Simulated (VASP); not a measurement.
Runs of VASP 6.6.1 on TePtSe. The cell holds a slab with vacuum, 3 atoms: a = 3.613 Å, b = 3.613 Å, c = 32.000 Å, α = 90.00°, β = 90.00°, γ = 120.00°. The cell was built by a generator and needn't be a form met in nature.

```tsv
cell	k mesh	smearing	gap on the mesh (eV)	largest force (eV/Å)
P3m1, 120.61 Å³/atom	6 × 6 × 1	gaussian 0.1 eV	0.36	1.21
P3m1, 136.85 Å³/atom	9 × 9 × 1	gaussian 0.02 eV	(a)	0.01
P3m1, 136.7 Å³/atom	9 × 9 × 1	gaussian 0.02 eV	0.96	0.03
the clean substrate in the cell of the map	9 × 9 × 1	gaussian 0.05 eV	0.96	0.03
```

Alike in all rows: task single point; level PBE+D3(BJ); potentials or basis VASP PAW PBE potentials, release 64 (Pt, Se, Te); no spin polarisation; cutoff (eV) 520.

Q: Estimate the missing entries.

A: (a) 0.97.

Caveats: spin-orbit coupling is left out, which moves the levels of the heavy elements.

A k mesh can miss the band edges, and the runs leave out spin-orbit coupling on Pt, Se, Te.

Timing: 4 timed runs behind this (PBE+D3(BJ) single point; inputs of 3 atoms) took 62 s to 1.8 min of wall time each, on one MPI rank of AMD EPYC 9R14 (Zen 4). Launch command: `mpirun -np 1 vasp_std > vasp.out`. The hosts were shared, so the times are rough.
